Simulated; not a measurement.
# LaAs: a sweep of one setting

```yaml
crystal:
  lattice:
    - [0.00000, 3.40305, 3.40305]
    - [3.40305, 0.00000, 3.40305]
    - [3.40305, 3.40305, 0.00000]
  atoms:
    - { symbol: La, position: [0.00000, 0.00000, 0.00000] }
    - { symbol: As, position: [0.25000, 0.25000, 0.25000] }
```

Atoms are numbered in the order listed.

The cell was built from the zincblende type and relaxed in the same program, and has space group F-43m; it needn't be a known or the stable phase.

No spin–orbit coupling, which matters for the heavy atoms here.

These are results of an electronic-structure code, DFT, PBE, all-electron LAPW, scalar-relativistic, not measurements.

The runs use a Γ-centred 10×10×10 k mesh, Fermi–Dirac smearing of 0.03 eV, basis error target 0.5 meV/atom, no spin polarisation. One setting is then changed at a time.

| k mesh | free energy less the base's (meV/atom) | P (GPa) | gap on the mesh (eV) | cutoff chosen (eV) |
| --- | --- | --- | --- | --- |
| 10×10×10 (base) | 0.0 | 0.05 | 1.454 | 204 |
| 3×3×3 | 8.7 | 0.21 | 1.934 | 204 |
| 5×5×5 | 0.5 | 0.07 | 1.635 | 204 |
| 8×8×8 | 0.0 | 0.05 | 1.445 | 204 |
| 14×14×14 | 0.0 | 0.05 | 1.450 | 204 |

Cost: 5 timed runs behind this (inputs of 2 atoms) took 2.6 to 45 s of wall time each (median 11 s), on one thread of AMD EPYC 9B14 (Zen 4) or Arm Neoverse V2. Launch command: `dft run input.yaml --threads 1 --pin off --max-ram 2048MiB --backend cpu --events-out ev --progress --plain --runs-dir out`. The hosts were shared, and the program was a development build.
